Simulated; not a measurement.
**Ordered cells of Ga(P,As) on the zincblende lattice**

Small ordered supercells, each relaxed with r2SCAN; x is the share of As. They stand for particular orderings, not for the random alloy. All cells are spin-unpolarised, without nuclear motion, and some may be hypothetical.

- Ga4AsP3 (R3m, 8 atoms): it is trigonal, R3m (No. 160); conventional cell a = 3.892 Å, c = 38.145 Å, 20.85 Å³ an atom. P has 4 Ga at 2.36–2.38 Å; P has 4 Ga at 2.36–2.37 Å; As has 4 Ga at 2.41–2.45 Å; Ga has 4 P at 2.36–2.38 Å; Ga has 3 P at 2.37 Å and 1 As at 2.45 Å; Ga has 1 P at 2.36 Å and 3 As at 2.41 Å.
- Ga4AsP3 (Pmm2, 8 atoms): space group Pmm2 (No. 25), orthorhombic; conventional cell a = 3.894 Å, b = 7.785 Å, c = 5.500 Å, 20.84 Å³ an atom. P is surrounded by 4 Ga at 2.37 Å; Ga is surrounded by 3 P at 2.36–2.37 Å and 1 As at 2.44 Å; P is surrounded by 4 Ga at 2.36–2.37 Å; Ga is surrounded by 4 P at 2.37 Å; As is surrounded by 4 Ga at 2.42–2.44 Å; Ga is surrounded by 2 P at 2.37 Å and 2 As at 2.42 Å.
- Ga2AsP (P-4m2, 4 atoms): it is tetragonal, P-4m2 (No. 115); a = 3.931 Å, c = 5.553 Å in the conventional setting, 21.46 Å³ an atom. P has 4 Ga at 2.38 Å; Ga has 2 P at 2.38 Å and 2 As at 2.43 Å; As has 4 Ga at 2.43 Å.
- Ga3As2P (P3m1, 6 atoms): the symmetry is P3m1 (No. 156, trigonal); a = 3.957 Å, c = 9.682 Å in the conventional setting, 21.88 Å³ an atom. P has 4 Ga at 2.36–2.40 Å; As has 4 Ga at 2.43–2.45 Å; Ga has 3 P at 2.40 Å and 1 As at 2.45 Å; Ga has 4 As at 2.43–2.45 Å; Ga has 1 P at 2.36 Å and 3 As at 2.43 Å.
- Ga4As3P (Amm2, 8 atoms): it is orthorhombic, Amm2 (No. 38); a = 3.970 Å, b = 7.938 Å, c = 11.216 Å in the conventional setting, 22.09 Å³ an atom. P has 4 Ga at 2.38–2.40 Å; As has 4 Ga at 2.43–2.46 Å; As has 4 Ga at 2.43–2.45 Å; Ga has 2 P at 2.40 Å and 2 As at 2.46 Å; Ga has 1 P at 2.38 Å and 3 As at 2.44–2.45 Å; Ga has 4 As at 2.43 Å.
- Ga4As3P (P-43m, 8 atoms): it is cubic, P-43m (No. 215); a = 5.612 Å in the conventional setting, 22.09 Å³ an atom. P is surrounded by 4 Ga at 2.39 Å; Ga is surrounded by 1 P at 2.39 Å and 3 As at 2.44 Å; As is surrounded by 4 Ga at 2.44 Å.

The end members (d direct, i indirect):
```
             cell  x  volume (Å³/atom)  gap, PBE (eV)         gap, r2SCAN (eV)          gap, HSE06 (eV)
 GaP (zincblende)  0             20.24              –  1.84 i (Γ → Γ–X (0.85))  2.26 i (Γ → Γ–X (0.85))
GaAs (zincblende)  1             22.74     0.47 d (Γ)               0.96 d (Γ)               1.36 d (Γ)
```

**Question.** Estimate the gaps of Ga2AsP (P-4m2, 4 atoms), x = 0.500, and set its volume against the straight line.

**Answer.** 21.46 Å³ an atom (-0.2 % from the straight line); PBE 1.08 d (Γ), r2SCAN 1.56 i (Γ → M), HSE06 1.91 i (Γ → M) eV.

**Question.** Estimate the gaps of Ga4As3P (Amm2, 8 atoms), x = 0.750, and set its volume against the straight line.

**Answer.** 22.09 Å³ an atom (-0.1 % from the straight line); PBE 0.74 d (Γ), r2SCAN 1.23 d (Γ), HSE06 1.66 d (Γ) eV.

**Question.** Estimate the gaps of Ga4As3P (P-43m, 8 atoms), x = 0.750, and set its volume against the straight line.

**Answer.** 22.09 Å³ an atom (-0.1 % from the straight line); PBE 0.78 d (Γ), r2SCAN 1.28 d (Γ), HSE06 1.68 d (Γ) eV.

**Question.** Estimate the gaps of Ga4AsP3 (R3m, 8 atoms), x = 0.250, and set its volume against the straight line.

**Answer.** 20.85 Å³ an atom (-0.1 % from the straight line); PBE 1.28 d (Γ), r2SCAN 1.67 d (Γ), HSE06 2.08 i (Γ → F) eV.

The runs are scalar-relativistic, without spin-orbit coupling.

Where an edge lies off the special points, it is a point of the mesh or the k point where a search put PBE's edge or least direct gap, reused for the other functionals, whose own edges may lie a little apart; PBE's own value is read along its path and can be a few hundredths of an eV high.

The meshes of the hybrids are coarse, so their gaps aren't converged to the digits shown.

Time and hardware: 42 timed runs behind this (inputs of 2 to 8 atoms) took 1.1 s to 7.6 min of wall time each (median 27 s), on 2 to 4 threads of various Arm Neoverse and Intel Xeon processors. Among them: PBE band structure (8 runs), 1.1 to 38 s each; r2SCAN single point (8 runs), 1.5 to 38 s each; r2SCAN relaxation (8 runs), 4.4 s to 2 min each; PBE relaxation (8 runs), 3.4 s to 2.1 min each; HSE06 single point (8 runs), 16 s to 7.6 min each. Launch command of the longest: `dft run input.yaml --threads 4 --pin off --max-ram 6451MiB --backend cpu --events-out ev --progress --plain --runs-dir out`. This isn't a like-for-like benchmark. The hosts were shared, and the program was a development build.
